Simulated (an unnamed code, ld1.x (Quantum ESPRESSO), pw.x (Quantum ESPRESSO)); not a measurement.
pw.x on sc P: one setting changed

Potential: norm-conserving Troullier–Martins (Kleinman–Bylander form), ld1.x (Quantum ESPRESSO) 7.5, LDA (PW92); core [Ne], reference 3s2 3p1.5; waves: 3p (bound): rc 1.52 bohr; 3d channel at 0.2 Ry: rc 1.34 bohr; 3s (bound): rc 1.76 bohr; local part: the s channel; core correction: none.

The reference run (k-mesh 14³, cutoffs 55/220 Ry, Fermi–Dirac 0.01 Ry, mixing_beta 0.4, conv_thr 1e-9, no spin) gives -1.15 GPa at 14.035 Å³/atom, where all-electron LAPW gives 0.49 GPa. This run, with its own iteration cap, changes smearing to fermi, a wrong or extreme entry chosen on purpose.

```
&control
  calculation='scf', prefix='x', pseudo_dir='./', outdir='./tmp', tstress=.true., disk_io='none'
/
&system
  ibrav=0, nat=1, ntyp=1, ecutwfc=55, ecutrho=220, nbnd=9,
  occupations='smearing', smearing='fermi', degauss=0.01
/
&electrons
  conv_thr=1e-09, mixing_beta=0.4, electron_maxstep=70
/
ATOMIC_SPECIES
P 1.0 P.UPF
CELL_PARAMETERS angstrom
  2.41214904 0.00000000 0.00000000
  0.00000000 2.41214904 0.00000000
  0.00000000 0.00000000 2.41214904
ATOMIC_POSITIONS crystal
P 0.0000 0.0000 0.0000
K_POINTS automatic
14 14 14 0 0 0
```

```bash
pw.x < P.scf.in > P.scf.out
```

Question: How does the run end?

Answer: It stops with "set_occupations: smearing fermi unknown".

```
Error in routine  set_occupations (1):
      smearing fermi unknown
```

Timing: one of the runs behind this took 1 s (wall time) on one thread of Arm Neoverse V1. The host was shared with other jobs.
